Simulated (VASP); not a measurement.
Crystal: CdO.

```
Cd O
1.0
     3.60113    0.00000    0.00000
    -1.80056    3.11867    0.00000
     0.00000    0.00000    5.58685
Cd O
2 2
Direct
  0.33333 0.66667 0.99387
  0.66667 0.33333 0.49387
  0.33333 0.66667 0.38613
  0.66667 0.33333 0.88613
```

Measurements of this composition are mostly on another form, of space group No. 225.

Base run:

| Item | Value |
| --- | --- |
| Program | VASP 6.6.1 |
| Functional | PBE0 |
| Potentials or basis | VASP PAW PBE potentials, release 64 (Cd, O) |
| Cutoff | 520 eV |
| k mesh | 6 × 6 × 4 |
| Occupations | fermi-dirac, width 0.05 eV |
| Spin | no spin polarisation |

Its results: band gap on the k mesh 1.75 eV, direct; pressure 5.8 GPa; largest force 0.016 eV/Å.

Task: The run is repeated on the same cell with these changes: functional from PBE0 to HSE06. What comes out?

Result: Band gap on the k mesh 1.12 eV, direct; pressure 6.0 GPa; largest force 0.016 eV/Å.

Caveats: the PAW data sets were made with another functional, which shifts forces and pressure a little.

Wall-clock times with 4 atoms in the input: PBE0 single point, 44 min; HSE06 single point, 45 min. They ran on one MPI rank of AMD EPYC 9R45 (Zen 5). Launch command: `mpirun -np 1 vasp_std > vasp.out`. This isn't a like-for-like benchmark. The hosts were shared, so the times are rough.
